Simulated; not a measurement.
The cell below belongs to a search over invented structures; it isn't taken from experiment.

Input and command of a plane-wave DFT calculation:

```yaml
crystal:
  lattice:
    - [-2.5713691166, 2.5713691166, 3.760505893]
    - [2.5713691166, -2.5713691166, 3.760505893]
    - [2.5713691166, 2.5713691166, -3.760505893]
  atoms:
    - { symbol: Ni, position: [0.0, 0.0, 0.0], spin: 2.0 }
    - { symbol: Ni, position: [0.5, 0.5, 0.0], spin: -2.0 }
    - { symbol: F, position: [0.6830111836, 0.1830111836, 0.8660223673] }
    - { symbol: F, position: [0.1830111836, 0.3169888164, 0.5] }
    - { symbol: F, position: [0.3169888164, 0.8169888164, 0.1339776327] }
    - { symbol: F, position: [0.8169888164, 0.6830111836, 0.5] }
    - { symbol: F, position: [0.25, 0.25, 0.0] }
    - { symbol: F, position: [0.75, 0.75, 0.0] }
basis:
  ecutwfc: 420
kpoints:
  mp_grid: { grid: [8, 8, 8] }
hamiltonian:
  xc: pbe
scf:
  occupations: { method: gaussian, width: 0.1 }
output:
  forces: true
  stress: true
  eigenvalues: true
  populations: true
  write_density: true
  write_potential: true
  elf: true
  volumetric_format: npy
magnetization:
  spin_polarized: true
relax:
  adjacent_minimum: "off"
  f_tol: 0.01
  max_steps: 40
  cell: { stress_tol: 0.05 }
```

```bash
dft run input.yaml --threads 1 --pin off --max-ram 2560MiB --backend cpu --events-out ev --progress --plain --runs-dir out
```

Processor: Intel(R) Xeon(R) Processor @ 2.70GHz, 1 thread, on a host shared with other jobs.

**Question.** How long does it run, and how much memory does it take?

**Answer.** About 3.3 min, peak memory 0.83 GiB. It solves 50 bands at 78 k points (after reduction by symmetry) with about 1941 plane waves (on the last cell), in 36 SCF iterations over 2 ionic steps.
